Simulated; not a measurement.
Level of theory: DFT PBE, scalar-relativistic, plane waves, PAW. Settings: cutoff 420 eV, Γ-centred meshes spaced at most about 0.3 Å⁻¹, and about 0.25 Å⁻¹ or finer for metals (2π included), Gaussian smearing. Spin is collinear.

Temperature and zero-point effects are left out.

Task: Which of these relaxed structures of ScTiF₅ is the lowest in energy?
1.
(parallel moments up to 0.8 μB)
```
CELL_PARAMETERS angstrom
5.67668 0.00000 0.00000
0.00000 5.67668 0.00000
0.00000 0.00000 3.89277
ATOMIC_POSITIONS crystal
Sc 0.00000 0.00000 0.50000
Ti 0.50000 0.50000 0.50000
F 0.74917 0.74917 0.50000
F 0.25083 0.25083 0.50000
F 0.25083 0.74917 0.50000
F 0.74917 0.25083 0.50000
F 0.50000 0.50000 0.00000
```

2.
(parallel moments up to 1.3 μB)
```
CELL_PARAMETERS angstrom
3.93792 -3.99420 0.00000
3.93792 3.99420 0.00000
-3.73901 0.00000 6.57411
ATOMIC_POSITIONS crystal
Sc 0.00000 0.50000 0.50000
Sc 0.50000 0.00000 0.00000
Ti 0.50000 0.00000 0.50000
Ti 0.00000 0.50000 0.00000
F 0.84684 0.37511 0.67197
F 0.15316 0.62489 0.32803
F 0.20352 0.20496 0.46866
F 0.79648 0.79504 0.53134
F 0.37511 0.84684 0.17197
F 0.62489 0.15316 0.82803
F 0.79504 0.79648 0.03134
F 0.20496 0.20352 0.96866
F 0.30343 0.69657 0.75000
F 0.69657 0.30343 0.25000
```

Result: 2. The other, cell 1, lies 48 meV/atom higher. Forms: cell 2 C2/c; cell 1 P4/mmm. Counting F atoms around Sc and Ti (those within 1.25 times the shortest such distance or 1.15 times the sum of covalent radii, 1.27 where that leaves under three; a plus sign parts nearer from farther groups): cell 2 has Sc 6, Ti 4+2; cell 1 has Sc 4, Ti 6. Both come from invented guesses.

In such compounds of Ti a zero gap at this level may well be an artefact, since no Hubbard U is applied. The magnetic state reached may not be the lowest. Cells relaxed within their symmetry can be saddle points. Some structure types and database cells were kept out of the candidates from the start, so a known form may be missing.
